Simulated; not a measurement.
Theory: DFT PBE, scalar-relativistic, plane waves, PAW. All cells share a 420 eV cutoff and Γ-centred k meshes spaced at most about 0.3 Å⁻¹ (2π included). No spin polarisation in the final relaxations.

These are static total energies at zero pressure.

Compare these two cells of Si₃GeO₈, each relaxed at this level.

A.

Space group R-3:H (No. 148). a = 6.531 Å, b = 6.531 Å, c = 7.681 Å, α = 90.00°, β = 90.00°, γ = 120.00°
```csv
atom,site,symmetry,x,y,z
Si,9d,-1,0.3333,0.1667,0.1667
Ge,3b,-3.,0.0000,0.0000,0.5000
O,18f,1,0.2456,0.9610,0.6173
O,6c,3.,0.0000,0.0000,0.1652
```

B.

Space group Cmmm (No. 65). a = 6.050 Å, b = 6.101 Å, c = 5.494 Å, α = 90.00°, β = 90.00°, γ = 90.00°
```
atom  site  symmetry       x       y       z
  Si    4k       mm2  0.0000  0.0000  0.7457
  Si    2c       mmm  0.5000  0.0000  0.5000
  Ge    2b       mmm  0.5000  0.0000  0.0000
   O    8o       .m.  0.6975  0.0000  0.7380
   O    4i       m2m  0.5000  0.6846  0.0000
   O    4j       m2m  0.5000  0.6927  0.5000
```

Question: Which is lower in energy, and by how much?

Answer: B is lower, by 0.32 eV/atom. A has Si and Ge ordered on pyrite sites, space group R-3 (No. 148), 7.9 Å³/atom and a gap of 2.49 eV on its mesh; B has Si and Ge ordered on rutile sites, space group Cmmm (No. 65), 8.4 Å³/atom and a gap of 3.57 eV. The lower one is the more open, so pressure narrows the difference. In A, Si is surrounded by 6 O at 1.79–1.89 Å; around Ge lie 6 O at 1.96 Å; O on a site of symmetry 1 has 2 Si at 1.79–1.81 Å and 1 Ge at 1.96 Å; 1 more site not described. In B, around Si on a site of symmetry mm2 lie 6 O at 1.79–1.83 Å; Ge is surrounded by 6 O at 1.87–1.92 Å; around O on a site of symmetry m lie 2 Si at 1.77–1.83 Å and 1 Ge at 1.87 Å; 3 more sites not described. Both come from invented guesses. A third cell relaxed alike, in P-4, lies 157 meV/atom below the lower of the two.

Kohn–Sham gaps at this level usually fall short of measured ones. With atoms moved at random, Cmmm came back. Other cells relaxed within their symmetry can be saddle points.

Timing: 3 of the runs behind this (PBE cell relaxation; inputs of 12 atoms) took 11 to 44 s of wall time each, on one thread of AMD EPYC 9R45 (Zen 5). Launch command: `dft run input.yaml --threads 1 --pin off --max-ram 2560MiB --backend cpu --events-out ev --progress --plain --runs-dir out`. The hosts were shared, and the program was a development build.
